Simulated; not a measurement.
A free-standing MoSi₂N₄-type monolayer of MoSi₂N₄ at its r2SCAN geometry, run in a plane-wave code at 3 levels of theory. (Calculated; non-magnetic; the phase may be known or hypothetical.)

The PBE+SOC input:
```yaml
crystal:
  lattice:
    - [2.8930381489, 0.0, 0.0]
    - [-1.4465190745, 2.5054445311, 0.0]
    - [0.0, 0.0, 37.6741022888]
  atoms:
    - { symbol: Mo, position: [0.0, 0.0, 0.3450646256] }
    - { symbol: "N", position: [0.3333333333, 0.6666666667, 0.3781067935] }
    - { symbol: "N", position: [0.3333333333, 0.6666666667, 0.3120224577] }
    - { symbol: Si, position: [0.3333333333, 0.6666666667, 0.4241727841] }
    - { symbol: Si, position: [0.3333333333, 0.6666666667, 0.265956467] }
    - { symbol: "N", position: [0.6666666667, 0.3333333333, 0.4373222042] }
    - { symbol: "N", position: [0.6666666667, 0.3333333333, 0.252807047] }
  periodic: [true, true, false]
kpoints:
  mp_grid: { grid: [12, 12, 1] }
  band_path:
    path: [[0.0, 0.0, 0.0], [0.5, 0.0, 0.0], [0.3333333333, 0.3333333333, 0.0]]
    npoints: 1
hamiltonian:
  xc: pbe
scf:
  occupations: { method: fixed }
  n_extra_bands: 10
magnetization:
  noncollinear: true
  spin_orbit: true
output:
  forces: true
  stress: true
  eigenvalues: true
```

Main results, then, where recorded, the levels near the gap in eV from the Fermi energy (columns number the bands from 0), one row a point of the path (Γ, M, K):
```
Crystal: 7 atoms, lattice volume = 273.075 Å³
Symmetry: 12 space group operations + 12 with time reversal
Magnetic group: BNS 187.210 (UNI 1440)
```
```
Basis set: ecut = 420 eV, 5309 PW (Γ)
k-points: 19 of 144 (time reversal used)
SCF 1 converged in 10 iterations: F = -7771.236057 eV  dr2 = 1.04e-8
Free energy (F): -7771.236057 eV
Fermi energy:    -5.277925 eV
--- Forces (eV/Å), atoms counted from 1 ---
  atom   1  Mo      0.00000      0.00000      0.00000
  atom   2  N       0.00000      0.00000    -0.14480
  atom   3  N       0.00000      0.00000      0.14480
  atom   4  Si      0.00000      0.00000      0.00171
  atom   5  Si      0.00000      0.00000    -0.00171
  atom   6  N       0.00000      0.00000      0.32932
  atom   7  N       0.00000      0.00000    -0.32932
--- 2D stress c σ (N/m, compression-positive) ---
        5.095950       0.000000       0.000000
        0.000000       5.095950       0.000000
        0.000000       0.000000       0.000000
  P = ½ c Tr σ = 5.0960 N/m
```
```tsv
band_36	band_37	band_38	band_39	band_40	band_41	band_42	band_43	band_44	band_45	band_46	band_47
-2.527	-2.527	-2.347	-2.347	0.000	0.000	2.766	2.766	2.857	2.857	3.122	3.122
-1.967	-1.967	-1.914	-1.914	-1.013	-1.013	2.437	2.437	2.905	2.905	3.170	3.170
-2.621	-2.617	-2.243	-2.212	-0.367	-0.238	1.800	1.803	4.021	4.207	4.982	5.016
```

PBE+SOC gives an indirect gap of 1.80 eV, from Γ to K; the least direct gap is 2.04 eV at K.

**Question.** Another run on the same cell gave
```
Basis set: ecut = 420 eV, 5309 PW (Γ)
k-points: 7 of 36 (time reversal used)
SCF 1 stopped early in 5 iterations: F = -7770.058923 eV  dr2 = 5.27e-5
SCF 2 stopped early in 8 iterations: F = -7772.889913 eV  dr2 = 2.58e-6
hybrid outer 1: dexx = +1.911e-2 eV, tail = 3.25e-5 eV
SCF 3 converged in 5 iterations: F = -7772.889727 eV  dr2 = 2.07e-9
hybrid outer 2: dexx = +9.115e-7 eV, tail = 1.67e-8 eV, Δε = 1.98e-3 eV, ΔF = 3.32e-3 eV/Å
Free energy (F): -7772.889727 eV
Fermi energy:    -5.861708 eV
--- Forces (eV/Å), atoms counted from 1 ---
  atom   1  Mo      0.00000      0.00000      0.00000
  atom   2  N       0.00000      0.00000    -0.43168
  atom   3  N       0.00000      0.00000      0.43168
  atom   4  Si      0.00000      0.00000    -0.00960
  atom   5  Si      0.00000      0.00000      0.00960
  atom   6  N       0.00000      0.00000    -0.03514
  atom   7  N       0.00000      0.00000      0.03514
--- 2D stress c σ (N/m, compression-positive) ---
       -3.354572       0.000000       0.000000
        0.000000      -3.354572       0.000000
        0.000000       0.000000       0.000000
  P = ½ c Tr σ = -3.3546 N/m
```
```tsv
band_18	band_19	band_20	band_21	band_22	band_23
-2.816	-2.709	0.000	3.712	3.712	4.196
-2.310	-2.239	-1.118	3.445	3.896	4.085
-3.077	-2.623	-0.238	2.365	5.166	6.201
```
Which level of theory and mesh gave it?

**Answer.** It is HSE06, judged by the exchange loop and the size of the gap (a near hybrid could fit too), on 6×6×1; the blocks that differ from the first input, but for the band path:
```yaml
kpoints:
  mp_grid: { grid: [6, 6, 1] }
hamiltonian:
  xc: hse06
scf:
  occupations: { method: fixed }
  n_extra_bands: 5
```
(magnetization left out)
With HSE06 the valence top lies at Γ and the conduction bottom at K, 2.36 eV higher; the smallest vertical gap, at K, is 2.60 eV. The mean in-plane stress at these positions is -3.4 N/m, compression counted positive. The stress of a hybrid is loosely converged here.

PBE0. Against the first input these blocks differ (the band path and keys that only write files left aside):
```yaml
kpoints:
  mp_grid: { grid: [6, 6, 1] }
hamiltonian:
  xc: pbe0
scf:
  occupations: { method: fixed }
  n_extra_bands: 5
```
(magnetization left out)

```
Basis set: ecut = 420 eV, 5309 PW (Γ)
k-points: 7 of 36 (time reversal used)
SCF 1 stopped early in 5 iterations: F = -7770.058361 eV  dr2 = 5.26e-5
SCF 2 stopped early in 8 iterations: F = -7773.098622 eV  dr2 = 4.61e-6
hybrid outer 1: dexx = +2.673e-2 eV, tail = 4.46e-5 eV
SCF 3 converged in 5 iterations: F = -7773.098444 eV  dr2 = 1.18e-9
hybrid outer 2: dexx = +1.065e-6 eV, tail = 1.91e-8 eV, Δε = 4.09e-3 eV, ΔF = 8.11e-3 eV/Å
Free energy (F): -7773.098444 eV
Fermi energy:    -6.228479 eV
--- Forces (eV/Å), atoms counted from 1 ---
  atom   1  Mo      0.00000      0.00000      0.00000
  atom   2  N       0.00000      0.00000    -0.41269
  atom   3  N       0.00000      0.00000      0.41269
  atom   4  Si      0.00000      0.00000      0.00168
  atom   5  Si      0.00000      0.00000    -0.00168
  atom   6  N       0.00000      0.00000    -0.04986
  atom   7  N       0.00000      0.00000      0.04986
--- 2D stress c σ (N/m, compression-positive) ---
       -3.418188       0.000000       0.000000
        0.000000      -3.418188       0.000000
        0.000000       0.000000       0.000000
  P = ½ c Tr σ = -3.4182 N/m
```
```tsv
band_18	band_19	band_20	band_21	band_22	band_23
-2.837	-2.740	0.000	4.437	4.437	4.928
-2.340	-2.267	-1.137	4.174	4.631	4.810
-3.115	-2.655	-0.226	3.048	5.908	6.941
```

With PBE0 the valence top lies at Γ and the conduction bottom at K, 3.05 eV higher; the smallest vertical gap, at K, is 3.27 eV. The mean in-plane stress at these positions is -3.4 N/m, compression counted positive. (The program warns that its thresholds are loose for a hybrid's stress.)

Small level splittings and stresses of the hybrids carry the error of their coarser meshes.

Totals of different functionals, or with and without spin-orbit coupling, can't be compared.

Only the levels marked +SOC include spin-orbit coupling.

The meshes of the hybrids are coarse, so their gaps aren't converged to the digits shown.

Run times: 6 timed runs behind this (inputs of 7 atoms) took 9.8 to 86 s of wall time each (median 52 s), on 4 threads of Arm Neoverse V1. Of these: PBE band structure, 9.8 s; PBE relaxation, 28 s; r2SCAN relaxation, 55 s; HSE06 single point, 85 s; PBE0 single point, 86 s. Launch command: `dft run input.yaml --threads 4 --pin off --max-ram 5529MiB --backend cpu --events-out ev --progress --plain --runs-dir out`. This isn't a like-for-like benchmark. The hosts were shared, so the times are rough. The program was a development build.
